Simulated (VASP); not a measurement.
**A slab model of a single sheet of WS2**

Wanted: how a single sheet of WS2 relaxes, and what it costs to take an electron out.

Method: PBE with D3(BJ), no spin polarisation; plane waves and PAW (S, W), in VASP 6.6.1.

## Step 1: The structure

The cell holds 3 atoms: 2 S and 1 W. Cell: a = 3.180 Å, b = 3.180 Å, c = 18.125 Å, α = 90.0°, β = 90.0°, γ = 120.0°. It derives from WS2 (Tungstenite). 1 sheet cut from a layered arrangement of the crystal. Vacuum lies along c.

Coordinates:

```
S W
1.0
     3.18000    0.00000    0.00000
    -1.59000    2.75396    0.00000
     0.00000    0.00000   18.12500
S W
2 1
Direct
  0.66667 0.33333 0.58621
  0.66667 0.33333 0.41379
  0.33333 0.66667 0.50000
```

## Step 2: Relaxing the slab

All atoms relax at the fixed cell.

INCAR

```
SYSTEM = WS2
PREC = Normal
ENCUT = 300
EDIFF = 1E-05
NELM = 120
ISMEAR = 0
SIGMA = 0.05
LREAL = .FALSE.
ALGO = Fast
GGA = PE
IVDW = 12
NBANDS = 15
LASPH = .TRUE.
LORBIT = 11
LWAVE = .FALSE.
LCHARG = .FALSE.
KPAR = 2
IBRION = 2
NSW = 40
ISIF = 2
EDIFFG = -0.03
POTIM = 0.4
MAXMIX = 40
IDIPOL = 3
LDIPOL = .TRUE.
DIPOL = 0.5 0.5 0.5
```

POSCAR

```
WS2
1.0
    3.1800000000      0.0000000000      0.0000000000
   -1.5900000000      2.7539607840      0.0000000000
    0.0000000000      0.0000000000     18.1250000000
S W
2 1
Direct
    0.6666666670      0.3333333330      0.5862068970
    0.6666666670      0.3333333330      0.4137931030
    0.3333333330      0.6666666670      0.5000000000
```

KPOINTS

```
Automatic mesh
0
Gamma
9 9 1
0 0 0
```

The projector-augmented-wave data sets are S and W (PBE family, release 64).

The run is started by

```
> mpirun -np 2 vasp_std
```

The log of the run:

```text
[banner, memory and clock lines left out]
running    2 mpi-ranks, on    1 nodes
 distrk:  each k-point on    1 cores,    2 groups
 distr:  one band on    1 cores,    1 groups

 POSCAR found type information on POSCAR S W
 POSCAR found :  2 types and       3 ions
 LDA part: xc-table for (Slater+PW92), standard interpolation
 POSCAR, INCAR and KPOINTS ok, starting setup
 FFT: planning ... GRIDC
 FFT: planning ... GRID_SOFT
 FFT: planning ... GRID
 WAVECAR not read
 entering main loop
       N       E                     dE             d eps       ncg     rms          rms(c)
DAV:   1     0.990258500525E+02    0.99026E+02   -0.49503E+03   360   0.595E+02
DAV:   2    -0.151010607396E+02   -0.11413E+03   -0.10701E+03   558   0.159E+02
DAV:   3    -0.249967598246E+02   -0.98957E+01   -0.98063E+01   508   0.563E+01
DAV:   4    -0.251711233601E+02   -0.17436E+00   -0.17382E+00   467   0.888E+00
DAV:   5    -0.251749139020E+02   -0.37905E-02   -0.37901E-02   514   0.123E+00    0.296E+01
RMM:   6    -0.238740929545E+02    0.13008E+01   -0.30114E+00   360   0.899E+00    0.121E+01
RMM:   7    -0.237047250307E+02    0.16937E+00   -0.81976E-01   360   0.569E+00    0.701E+00
RMM:   8    -0.237154435416E+02   -0.10719E-01   -0.40834E-01   360   0.369E+00    0.173E+00
RMM:   9    -0.237042097291E+02    0.11234E-01   -0.59028E-02   362   0.213E+00    0.125E+00
RMM:  10    -0.237032300377E+02    0.97969E-03   -0.14109E-02   360   0.694E-01    0.107E+00
RMM:  11    -0.237033449547E+02   -0.11492E-03   -0.28023E-03   368   0.340E-01    0.420E-01
RMM:  12    -0.237033527236E+02   -0.77689E-05   -0.66360E-04   367   0.156E-01    0.333E-01
RMM:  13    -0.237033492392E+02    0.34844E-05   -0.23100E-04   362   0.914E-02    0.113E-01
RMM:  14    -0.237034432790E+02   -0.94040E-04   -0.76722E-05   348   0.547E-02    0.368E-02
RMM:  15    -0.237035214057E+02   -0.78127E-04   -0.56341E-05   318   0.412E-02    0.538E-02
RMM:  16    -0.237035304379E+02   -0.90322E-05   -0.97198E-06   261   0.185E-02
   1 F= -.24625233E+02 E0= -.24625233E+02  d E =-.246252E+02
 curvature:   0.00 expect dE= 0.000E+00 dE for cont linesearch  0.000E+00
 trial: gam= 0.00000 g(F)=  0.360E-03 g(S)=  0.000E+00 ort = 0.000E+00 (trialstep = 0.100E+01)
 search vector abs. value=  0.360E-03
 bond charge predicted
       N       E                     dE             d eps       ncg     rms          rms(c)
DAV:   1    -0.237042507086E+02   -0.72930E-03   -0.14431E-02   493   0.654E-01    0.114E-01
RMM:   2    -0.237042824447E+02   -0.31736E-04   -0.55826E-04   359   0.179E-01    0.427E-02
RMM:   3    -0.237043001516E+02   -0.17707E-04   -0.82848E-05   325   0.637E-02    0.561E-02
RMM:   4    -0.237043154187E+02   -0.15267E-04   -0.48887E-05   333   0.432E-02    0.411E-02
RMM:   5    -0.237043344609E+02   -0.19042E-04   -0.11086E-05   230   0.228E-02    0.113E-02
RMM:   6    -0.237043379225E+02   -0.34616E-05   -0.61917E-06   216   0.152E-02
   2 F= -.24625518E+02 E0= -.24625518E+02  d E =-.285588E-03
 trial-energy change:   -0.000286  1 .order   -0.000207   -0.000360   -0.000054
 step:   1.0671(harm=  1.1770)  dis= 0.00281  next Energy=   -24.625520 (dE=-0.287E-03)
 reached required accuracy - stopping structural energy minimisation
```

Elapsed: 4.8 s, on 2 MPI ranks of Intel Xeon 6975P-C (Granite Rapids), shared host; peak memory 0.28 GiB.

Lines that name or quote the potential files are left out of all logs, and their timing lines are given in words.

Parts of OUTCAR (step 2):

```text
ion  position               nearest neighbor table
   1  0.667  0.333  0.586-   3 2.41   3 2.41   3 2.41
   2  0.667  0.333  0.414-   3 2.41   3 2.41   3 2.41
   3  0.333  0.667  0.500-   1 2.41   2 2.41   1 2.41   2 2.41   1 2.41   2 2.41

  LATTYP: Found a hexagonal cell.
 ALAT       =     3.1800000000
 C/A-ratio  =     5.6996855346

 Subroutine GETGRP returns: Found 12 space group operations
 (whereof 12 operations were pure point group operations)

The static configuration has the point symmetry D_3h.

 Found     12 irreducible k-points:

   k-points           NKPTS =     12   k-points in BZ     NKDIM =     12   number of bands    NBANDS=     15

   dimension x,y,z NGX =    14 NGY =   14 NGZ =   80
   dimension x,y,z NGXF=    28 NGYF=   28 NGZF=  160

   ENCUT  =  300.0 eV  22.05 Ry    4.70 a.u.   4.49  4.49 25.60*2*pi/ulx,y,z

   NELECT =      18.0000    total number of electrons

 k-points in reciprocal lattice and weights: Automatic mesh
   0.00000000  0.00000000  0.00000000       0.012
   0.11111111 -0.00000000  0.00000000       0.074
   0.22222222  0.00000000  0.00000000       0.074
   0.33333333 -0.00000000  0.00000000       0.074
   0.44444444  0.00000000  0.00000000       0.074
   0.11111111  0.11111111  0.00000000       0.074
   0.22222222  0.11111111  0.00000000       0.148
   0.33333333  0.11111111  0.00000000       0.148
   0.44444444  0.11111111  0.00000000       0.074
   0.22222222  0.22222222  0.00000000       0.074
   0.33333333  0.22222222  0.00000000       0.148
   0.33333333  0.33333333  0.00000000       0.025

 Edisp (eV)   -0.92170

 dipolmoment           0.000000      0.000000     -0.000000 electrons x Angstroem

 average (electrostatic) potential at core
       1 -93.3205       2 -93.3205       3 -47.6069

 E-fermi :  -1.6338

 k-point     1 :       0.0000    0.0000    0.0000
  band No.  band energies     occupation
    ...
      5      -4.7252      2.00000
      6      -3.9526      2.00000
      7      -3.4813      2.00000
      8      -3.4813      2.00000
      9      -1.9089      2.00000
     10       1.0403      0.00000
     11       1.0403      0.00000
     12       1.1999      0.00000
     13       1.1999      0.00000
     14       3.1443      0.00000
    ...

 k-point     2 :       0.1111   -0.0000    0.0000
  band No.  band energies     occupation
    ...
      5      -4.5714      2.00000
      6      -4.5282      2.00000
      7      -3.7847      2.00000
      8      -3.2250      2.00000
      9      -2.0257      2.00000
     10       0.7679      0.00000
     11       0.9086      0.00000
     12       1.0269      0.00000
     13       1.3981      0.00000
     14       3.5549      0.00000
    ...

 k-point     3 :       0.2222    0.0000    0.0000
  band No.  band energies     occupation
    ...
      5      -5.4773      2.00000
      6      -4.3947      2.00000
      7      -4.0234      2.00000
      8      -3.4067      2.00000
      9      -2.5506      2.00000
     10       0.4411      0.00000
     11       0.7375      0.00000
     12       1.1644      0.00000
     13       2.0885      0.00000
     14       4.2608      0.00000
    ...

 Edisp (eV)   -0.92118

  Total      -0.98061    -0.98061    -0.17763     0.00000     0.00000     0.00000
  in kB      -9.89791    -9.89791    -1.79297     0.00000     0.00000     0.00000
  external pressure =       -7.20 kB  Pullay stress =        0.00 kB

  energy-cutoff  :      300.00
  volume of cell :      158.73
      direct lattice vectors                 reciprocal lattice vectors
     3.180000000  0.000000000  0.000000000     0.314465409  0.181556688  0.000000000
    -1.590000000  2.753960784  0.000000000     0.000000000  0.363113377  0.000000000
     0.000000000  0.000000000 18.125000000     0.000000000  0.000000000  0.055172414

 POSITION                                       TOTAL-FORCE (eV/Angst)
 -----------------------------------------------------------------------------------
      1.59000      0.91799     10.62764         0.000000     -0.000000      0.010277
      1.59000      0.91799      7.49736        -0.000000      0.000000     -0.010277
     -0.00000      1.83597      9.06250         0.000000      0.000000      0.000000
 -----------------------------------------------------------------------------------
    total drift:                               -0.000006      0.000004     -0.000000

  FREE ENERGIE OF THE ION-ELECTRON SYSTEM (eV)
  ---------------------------------------------------
  free  energy   TOTEN  =       -24.6255183511 eV

  energy  without entropy=      -24.6255183511  energy(sigma->0) =      -24.62551835

 reached required accuracy - stopping structural energy minimisation

 vacuum level on the upper side and lower side of the slab         3.583         3.583

 total charge
# of ion       s       p       d       tot
------------------------------------------
    1        1.359   2.365   0.000   3.723
    2        1.359   2.365   0.000   3.723
    3        0.563   0.707   4.302   5.573
--------------------------------------------------
tot          3.280   5.437   4.302  13.020

[... 3 further parts left out ...]
```

CONTCAR:

```
WS2
   1.00000000000000
     3.1800000000000002    0.0000000000000000    0.0000000000000000
    -1.5900000000000001    2.7539607840000002    0.0000000000000000
     0.0000000000000000    0.0000000000000000   18.1250000000000000
  S               W
     2     1
Direct
     0.6666666670000012    0.3333333329999988    0.5863523906149493
     0.6666666670000012    0.3333333329999988    0.4136476093850507
     0.3333333329999988    0.6666666670000012    0.5000000000000000
```

This run has no spin polarisation, so a moment on W, if there is one, isn't seen. The gap is read on the k-mesh alone, so it is an upper bound where the band edges lie off the mesh. The data set W keeps the semicore shell frozen, which is cheaper and a little less accurate. The run keeps the 12 symmetry operations of its start, so it cannot find a distortion of lower symmetry.

No atom moved by 0.005 Å in the relaxation.

This step gave:

```yaml
electronic_cycles: 22
electrons: 18
free_energy_toten: -24.63 eV
fermi_energy: -1.634 eV
labelled_metallic_from_the_levels_on_this_mesh: no
dipole_moment: 0, 0, 0 e·Å
gap_on_the_k_mesh: 1.812 eV
least_direct_gap_on_the_k_mesh: 1.812 eV
```

The run ended after 2 ionic steps, 0.000 eV below its first step, once the forces on the free atoms met EDIFFG = -0.03.

Only the dipole across the slab is computed (IDIPOL = 3); zeros along the plane are no results.

[end of part 1 of 3]

[Lines on the potential files, build, host, timing and source positions are cut from VASP's logs without a mark.]

[Logs are printed without paths, hosts, clocks, repeated set-up lines and the standing remarks that a program may print on its own settings, such as how far it seeks lower states.]

[Hosts, paths, dates, database ids (printed as entryN), source tags and the programs' standing remarks are cut or masked in the printed files.]

[In band tables of VASP the shares of atoms and orbitals are scaled to a sum of 1 inside the atoms' spheres.]

[Runs that stopped without an error message from VASP are left out.]
